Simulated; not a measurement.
Input

```yaml
crystal:
  lattice:
    - [3.0358307522, 0.0, 0.0]
    - [0.0, 3.0358307522, 0.0]
    - [0.0, 0.0, 3.0358307522]
  atoms:
    - { symbol: Pd, position: [0.0, 0.0, 0.0], spin: 0.5 }
    - { symbol: Pd, position: [0.5, 0.5, 0.5], spin: -0.5 }
hamiltonian:
  xc: rpbe
  pseudopotentials:
    kind: paw
    paw:
      Pd: "pseudopotentials/Pd.paw"
basis:
  ecutwfc: 420
  fft_grid_basis: typed
kpoints:
  mp_grid: { grid: [11, 11, 11], shift: [0, 0, 0] }
magnetization:
  spin_polarized: true
scf:
  occupations: { method: fermi_dirac, width: 0.05 }
  lower_state_search: "off"
output:
  stress: true
  write_density: true
  write_potential: true
  elf: true
  volumetric_format: npy
```

Output

```
Engine: dft, x86_64-unknown-linux-gnu
Pseudopotentials: kind: paw
Pseudopotential: Pd, paw, valence charge 18, recommended cutoff 420 eV (normal) 
Functional definition: RPBE
  parameter kappa = 0.804
  parameter beta = 0.06672455060314922
  exchange = rpbe_x(kappa = kappa, mu = beta*pi^2/3)
  correlation = pbe_c(beta = beta)
Crystal: 2 atoms, lattice volume = 27.979 Å³
Basis set: ecut = 420 eV, 515 PW (Γ)
Bands: 23, of which v1, the nominal top of the filled ones, is band 18 counted from 1 (17 counted from 0)
Symmetry: 48 space group operations
Space group: Pm-3m (ITA 221), of the structure as read, at distance tolerance 3.0e-5 Å
Magnetic group: BNS 221.97 (UNI 1599), of the structure as read, at distance tolerance 3.0e-5 Å
k-points: 56 of 1331
Non-local potential: Pd, projectors of the file, l = 0: 2, l = 1: 2, l = 2: 2, l = 3: 1
PAW form: soft (Blöchl's): semilocal exchange-correlation on the pseudo side does not see the compensation charge
PAW frozen core: Pd, regenerated for the run's functional, and the local potential with it (the file was generated under x = pbe(κ = 0.804, μ = 0.2195149727645171), c = pbe(β = 0.06672455060314922))
PAW one-centre angular grid: Pd, 590 points (default); XC on 64 Gauss nodes
Initial density: superposition of atomic densities (chi_scale 0.1, normalization cell)
Starting moments: Σ|m| = 1 μB on 2 of 2 sites
Starting magnetic order: antiferromagnet; a translation exchanges its spin sublattices: spin-degenerate at every k-point
Initial wavefunctions: pseudopotential atomic-orbital guess
Functional: x = rpbe, c = pbe(β = 0.06672455060314922)
SCF iter   1: F=—  HF=-13962.170778 eV  |F-HF|=—  |Δ(HF+E_count)|=         —  Δρ=7.81e-2 (↑7.81e-2 ↓7.81e-2)  dr2=5.58e0  dr2_m=2.14e-1  M=0.000 μB ∫|m|=0.222 μB  β_m=0.30  ethr=3.10e-3  ⟨swp⟩=5.4  Hψ=5454  notcnv=0
SCF iter   2: F=—  HF=-13961.257108 eV  |F-HF|=—  |Δ(HF+E_count)|=   9.14e-1  Δρ=4.90e-2 (↑4.90e-2 ↓4.90e-2)  dr2=1.99e0  dr2_m=1.29e-1  M=0.000 μB ∫|m|=0.161 μB  β_m=0.30  ethr=3.10e-3  ⟨swp⟩=2.6  Hψ=2528  notcnv=0  defer=14
SCF iter   3: F=—  HF=-13960.771844 eV  |F-HF|=—  |Δ(HF+E_count)|=   4.85e-1  Δρ=2.15e-2 (↑2.15e-2 ↓2.15e-2)  dr2=7.39e-2  dr2_m=7.67e-2  M=0.000 μB ∫|m|=0.117 μB  β_m=0.30  ethr=3.10e-3  ⟨swp⟩=2.1  Hψ=2075  notcnv=0  defer=14
SCF iter   4: F=—  HF=-13960.791262 eV  |F-HF|=—  |Δ(HF+E_count)|=   1.94e-2  Δρ=1.34e-2 (↑1.34e-2 ↓1.34e-2)  dr2=3.27e-3  dr2_m=4.47e-2  M=0.000 μB ∫|m|=0.088 μB  β_m=0.30  ethr=2.05e-4  ⟨swp⟩=2.9  Hψ=2797  notcnv=0  defer=15
SCF iter   5: F=—  HF=-13960.797410 eV  |F-HF|=—  |Δ(HF+E_count)|=   6.15e-3  Δρ=1.01e-2 (↑1.01e-2 ↓1.01e-2)  dr2=1.59e-4  dr2_m=2.60e-2  M=0.000 μB ∫|m|=0.068 μB  β_m=0.30  ethr=9.08e-6  ⟨swp⟩=2.1  Hψ=1769  notcnv=0  defer=15
...
SCF 1 converged in 13 iterations: F = -13960.806154 eV  dr2 = 2.20e-13
SCF converged after 13 iterations
Magnetization: 0.0000 μB (18.0000 up, 18.0000 down)
Absolute magnetization: 0.0000 μB (∫|ρ↑−ρ↓|, with the PAW one-centre terms)
Spin contamination: 0.0000 ħ² per cell (⟨S²⟩ above its minimum at these occupations)
Per-site moments (μB) at R_I (Å): [(3.423351786892976e-8, 1.0845064531105286), (-3.423351786892976e-8, 1.0845064531105286)]
Free energy (F): -13960.806154 eV
Harris-Foulkes:  -13960.806154 eV  (|F-HF|=3.64e-12)
Internal energy: -13960.788259 eV  (E = F + TS)
E sigma→0 (E₀):  -13960.797206 eV
Entropy (-TS):   -0.017895 eV (-8.948 meV/atom)
Fermi energy:    21.376908 eV
--- Per-component energies (eV) ---
  E_band       = -222.658041
  E_kinetic    = 1032.293639
  E_local      = -3350.646194  (includes V_loc(G=0)·N_el)
  E_nonlocal   = 432.778788
  E_hartree    = 1373.590481
  E_xc         = -339.523833
  E_vxc        = -425.625529  (∫ρ·V_xc dr)
  E_paw        = -7516.265410  (= ΣΔE_a)
  E_vpaw       = -658.640156  (= ΣTr[D̂ρ^β])
  E_aug_tail   = 0.000413  (compensation charges beyond the density's cutoff)
  E_ewald      = -5592.798462
  E_core_change = -0.217683  (= ΣΔE_core)
  E_smearing   = -0.017895  (= −TS)
  E_closure    = 0.000000  (closes the sum)
  Σ components = -13960.806154   (vs F -13960.806154, Δ=0.00e0)
--- Stress (GPa, compression-positive) ---
       26.283473       0.000000       0.000000
        0.000000      26.283473       0.000000
        0.000000       0.000000      26.283473
  P = ⅓ Tr σ = 26.2835 GPa (262.835 kbar)
--- Band table (eV; the first three rows and the last of 112) ---
  k-point 0 ↑: bands = ["-62.8837", "-62.7500", "-28.7139", "-28.7139", "-28.7139", "-28.3416", "-28.3416", "-28.3416", "13.8582", "15.6436", "15.6436", "18.1571", "18.1571", "18.1571", "20.3050", "20.3050", "21.6185", "21.6185", "21.6185", "30.8822", "30.8822", "30.8822", "39.6777"]
  k-point 1 ↑: bands = ["-62.8807", "-62.7524", "-28.7124", "-28.7061", "-28.7061", "-28.3554", "-28.3488", "-28.3488", "14.0257", "15.7218", "15.7552", "18.1606", "18.1606", "18.2172", "20.1895", "20.3490", "21.4053", "21.4053", "21.5355", "30.0739", "31.2931", "31.2931", "39.6106"]
  k-point 2 ↑: bands = ["-62.8718", "-62.7593", "-28.7067", "-28.6831", "-28.6831", "-28.3941", "-28.3699", "-28.3699", "14.5094", "15.9530", "16.0642", "18.1821", "18.1821", "18.3944", "19.8589", "20.4776", "20.8731", "20.8731", "21.2970", "28.2878", "32.4117", "32.4117", "39.1875"]
  k-point 55 ↓: bands = ["-62.8035", "-62.8032", "-28.6609", "-28.6265", "-28.6265", "-28.5543", "-28.5543", "-28.5196", "17.0772", "17.2955", "17.2955", "17.6861", "17.6861", "17.8425", "20.6173", "20.6173", "20.6177", "20.6177", "29.1521", "30.5023", "30.5023", "30.5130", "31.3117"]
```

Cost: the RPBE equation of state behind this (2 atoms in its input) took 2.8 s on 2 threads of Intel Xeon Platinum 8488C (Sapphire Rapids). The host was shared, so the time is rough. The program was a development build.
